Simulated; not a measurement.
A free-standing 1T monolayer of ZrSe2: a single-point calculation in a plane-wave code (PBE). The cell was relaxed with r2SCAN and then strained (uniaxial +4.0 % along x, other directions held), with the atoms relaxed again with r2SCAN; k points keep the names of the unstrained zone.

Input (YAML):
```yaml
crystal:
  lattice:
    - [3.9637463635, 0.0, 0.0]
    - [-1.9818731818, 3.3006779279, 0.0]
    - [0.0, 0.0, 30.8140443112]
  atoms:
    - { symbol: Zr, position: [0.0, 0.0, 0.2920746108] }
    - { symbol: Se, position: [0.3360135451, 0.6720270903, 0.3415717139] }
    - { symbol: Se, position: [0.6639864549, 0.3279729097, 0.2425775077] }
  periodic: [true, true, false]
kpoints:
  mp_grid: { grid: [12, 12, 1] }
  band_path:
    path: [[0.0, 0.0, 0.0], [0.5, 0.0, 0.0], [0.3333333333, 0.3333333333, 0.0]]
    npoints: 1
hamiltonian:
  xc: pbe
scf:
  occupations: { method: fermi_dirac, width: 0.02 }
  n_extra_bands: 4
output:
  forces: true
  stress: true
  eigenvalues: true
```

Command: `dft run input.yaml --threads 2 --pin off --max-ram 20275MiB --backend cpu --events-out ev --progress --plain --runs-dir out`. Wall time 10 s on 2 threads of AMD EPYC 7R13 Processor (Zen 3), on a shared host, load about 1.2 per core; peak host memory 1 GiB.

The log, with set-up remarks and timings taken out:
```
scf.n_extra_bands = 4 over 22 filled bands (N_el = 44.0): the run solves 26 bands
Pseudopotential: Zr, paw, valence charge 12, recommended cutoff 420 eV (normal)
Pseudopotential: Se, paw, valence charge 16, recommended cutoff 420 eV (normal)
Functional definition: PBE
Crystal: 3 atoms, lattice volume = 403.142 Å³
Basis set: ecut = 420 eV, 7943 PW (Γ)
Symmetry: 4 space group operations
Space group: C2/m (ITA 12)
k-points: 43 of 144
SCF iter   1: HF=-15126.018220 eV  Δρ=7.86e-4  dr2=2.35e-3
SCF iter   2: HF=-15126.014242 eV  Δρ=4.14e-4  dr2=1.59e-3
SCF iter   3: HF=-15126.014329 eV  Δρ=2.48e-4  dr2=1.90e-4
SCF iter   4: HF=-15126.014788 eV  Δρ=7.24e-5  dr2=3.03e-5
SCF iter   5: HF=-15126.014914 eV  Δρ=1.84e-5  dr2=3.24e-6
SCF iter   6: HF=-15126.014914 eV  Δρ=4.07e-6  dr2=1.54e-7
SCF iter   7: HF=-15126.014914 eV  Δρ=1.38e-6  dr2=1.09e-8
SCF 1 converged in 7 iterations: F = -15126.014914 eV  dr2 = 1.09e-8
Free energy (F): -15126.014914 eV
Fermi energy:    -5.394561 eV
--- Forces (eV/Å), atoms counted from 1 ---
  atom   1  Zr      0.00000      0.00000      0.00000
  atom   2  Se      0.00000      0.01224      0.15063
  atom   3  Se      0.00000    -0.01224    -0.15063
--- 2D stress c σ (N/m, compression-positive) ---
       -2.155695       0.000000       0.000000
        0.000000      -0.357453       0.000000
        0.000000       0.000000       0.000000
  P = ½ c Tr σ = -1.2566 N/m
```

bands.tsv, columns around the gap (it counts bands from 0):
```tsv
# k_distance	band_17	band_18	band_19	band_20	band_21	band_22	band_23	band_24	band_25
# fermi_ev = -5.394561
# [0, 0, 0] at k_distance = 0.000000
# [0.5, 0, 0] at k_distance = 0.924482
# [0.3333333333, 0.3333333333, 0] at k_distance = 1.468799
# levels_relative_to = fermi_ev
0.000	-3.056	-2.860	-1.236	-0.531	-0.334	0.643	0.856	1.532	4.168
0.924	-3.322	-2.709	-2.587	-1.712	-1.392	0.355	1.945	2.361	4.348
1.469	-3.629	-3.621	-2.347	-2.197	-2.123	1.308	2.033	2.151	3.896
```
In order the rows are Γ, M, K.

The PBE gap is indirect, 0.69 eV (Γ to M), below the direct gap of 0.98 eV at Γ. Edges are sought over the mesh and the listed points. The mean in-plane stress at these positions is -1.26 N/m, compression counted positive. The largest force is 0.15 eV/Å.

Values at 0 K without nuclear motion; spin polarisation is off, and the phase may be a hypothetical one.

The runs are scalar-relativistic, without spin-orbit coupling.
